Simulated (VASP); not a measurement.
**TiTe in VASP: the effect of strain**

TiTe:

```
Ti Te
1.0
     0.00000    3.05007    3.05007
     2.92806    0.00000    3.05007
     2.92806    3.05007    0.00000
Ti Te
1 1
Direct
  0.50000 0.50000 0.50000
  0.00000 0.00000 0.00000
```

The cell comes from a database or a generator and needn't be the stable form of this composition.

The cell isn't the ideal one: strain = -0.04.

Alike in all runs:

- Program: VASP 6.6.1
- Task: relaxation of the atoms
- Functional: PBE
- Potentials or basis: VASP PAW PBE potentials, release 64 (Ti_sv, Te)
- Cutoff: 520 eV
- k mesh: 8 × 8 × 8
- Occupations: fermi-dirac, width 0.05 eV
- Spin: no spin polarisation
- Strain kind: uniaxial_x
- Further INCAR settings: ALGO = Fast; EDIFF = 1e-06; IBRION = 2; EDIFFG = -0.005; NSW = 40

Each run relaxes the cell or the atoms first.

```csv
strain,pressure (GPa)
-0.04,?
-0.02,-10.1
-0.01,-10.4
0,-10.6
0.01,-10.9
0.02,-11.0
0.04,-11.2
```

**Question.** What does the run with strain -0.04 give?

**Answer.** Pressure -9.4 GPa.

Worked out: A parabola through the other rows of the pressure, of slope -41 GPa per unit of strain there, extrapolates to -9.4 GPa, against the run's -9.4.

Caveats: the relaxation stopped at its first step, so nothing moved.

Time and hardware: 7 timed runs behind this (PBE relaxation; inputs of 2 atoms) took 36 s to 1.7 min of wall time each (median 78 s), on one MPI rank of Intel Xeon Platinum 8559C (Emerald Rapids). Launch command: `mpirun -np 1 vasp_std > vasp.out`. The hosts were shared, so the times are rough.
